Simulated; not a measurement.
Pressure against volume in Co5W

The structure comes from a generated guess, relaxed at this level; another structure or a mixture of phases may lie lower.

All numbers below come from an electronic-structure code, DFT PBE, scalar-relativistic, plane waves, PAW. Settings of the last relaxation (6-atom cell): 420 eV, 14×14×4 k points, Gaussian smearing of 0.10 eV, collinear spin.

```
Co W
1.0
     2.61253    0.00000    0.00000
     0.00000    2.61253    0.00000
     0.00000    0.00000   10.34538
Co W
5 1
Direct
  0.00000 0.00000 0.84086
  0.50000 0.50000 0.00000
  0.00000 0.00000 0.15914
  0.50000 0.50000 0.31423
  0.50000 0.50000 0.68577
  0.00000 0.00000 0.50000
```

The cell was set to several volumes, with shape and atoms relaxed at each where symmetry leaves them free. Pressure is positive in compression, and energies count from the lowest row. No row has a gap on its mesh.

| row | V (Å³/atom) | P (GPa) | ΔE (meV/atom) | largest moment (μB) |
| --- | --- | --- | --- | --- |
| 1 | 10.356 | 38.66 | 150.5 | 1.64 |
| 2 | 10.709 | ? | ? | ? |
| 3 | 11.062 | 16.03 | 33.0 | 1.70 |
| 4 | 11.415 | 7.33 | 7.8 | 1.73 |
| 5 | 11.768 | 0.00 | 0.0 | 1.76 |
| 6 | 12.122 | -6.19 | 7.1 | 1.79 |
| 7 | 12.475 | -11.39 | 26.7 | 1.82 |
| 8 | 12.945 | -17.03 | 68.9 | 1.85 |

Task: Find B = −V·ΔP/ΔV from rows 4 and 6 and from rows 1 and 3, and from the two its slope B′ and its value B0 at zero pressure.

Result: Rows 4 and 6 give −(11.415 + 12.122)/2 × (-6.19 − (7.33))/(12.122 − 11.415) = 225.0 GPa at a mean pressure of 0.57 GPa. Rows 1 and 3 give −(10.356 + 11.062)/2 × (16.03 − (38.66))/(11.062 − 10.356) = 343.3 GPa at a mean pressure of 27.34 GPa. So B′ = (343.3 − 225.0)/(27.34 − (0.57)) = 4.42 and B0 = 225.0 − 4.42 × (0.57) = 222.5 GPa. A third-order Birch–Murnaghan fit to all the energies gives B0 = 223.9 GPa and B′ = 4.7.

Task: Estimate the pressure and energy of row 2.

Result: From row 5, V0 = 11.768 × (1 + (0.00)/222.5) = 11.768 Å³/atom. Murnaghan's form P = (B0/B′)·[(V0/V)^B′ − 1] gives (222.5/4.42) × [(11.768/10.709)^4.42 − 1] = 26.03 GPa; the computed pressure is 26.39 GPa, so the estimate is off by -0.36 GPa. The work of compression from row 3, with the mean of the two pressures, gives ΔE = 33.0 + (26.03 + 16.03)/2 × (11.062 − 10.709)/160.2 × 1000 = 79.3 meV/atom (1 eV/Å³ = 160.2 GPa); the computed value is 79.3 meV/atom. Its largest moment is 1.67 μB.

Spin–orbit coupling, which can matter for W, is left out. The magnetic state reached may not be the lowest. All volumes keep the k mesh of the relaxed cell. A structure relaxed within its symmetry needn't be a true minimum.

Co5W stiffens markedly under compression: the bulk modulus rises from 222.5 GPa at zero pressure to 343.3 GPa at a mean pressure of 27.34 GPa. Shorter distances increase the kinetic energy of the electrons and the overlap repulsion faster than d bonding can compensate. The zero-pressure value lies between those familiar for Co and W, as expected when W adds strong d–d bonding to a Co-rich metal.

The largest moment grows steadily with volume, from 1.64 to 1.85 μB. This is the usual response of an itinerant magnet, since weaker d overlap narrows the bands and favours exchange splitting. The change is gradual, with no sign of magnetic collapse in the states computed.

The exact energy match for row 2 is partly a cancellation: the estimated pressure is slightly low, while averaging the end pressures overestimates the work along a convex curve. The largest moment alone doesn't show how the total magnetisation changes with pressure.

Wall time of the runs with 6 atoms in the input, where recorded: PBE fixed-volume relaxation (7 runs), 3.2 to 6.2 min each; PBE cell relaxation, 5.1 min. They ran on 4 threads of Intel Xeon at 2.5 GHz (Skylake/Cascade Lake). Launch command: `dft run input.yaml --threads 4 --pin off --max-ram 8192MiB --backend cpu --events-out ev --progress --plain --runs-dir out`. The times give a sense of scale, and aren't a controlled comparison. The hosts were shared, so the times are rough. The program was a development build.
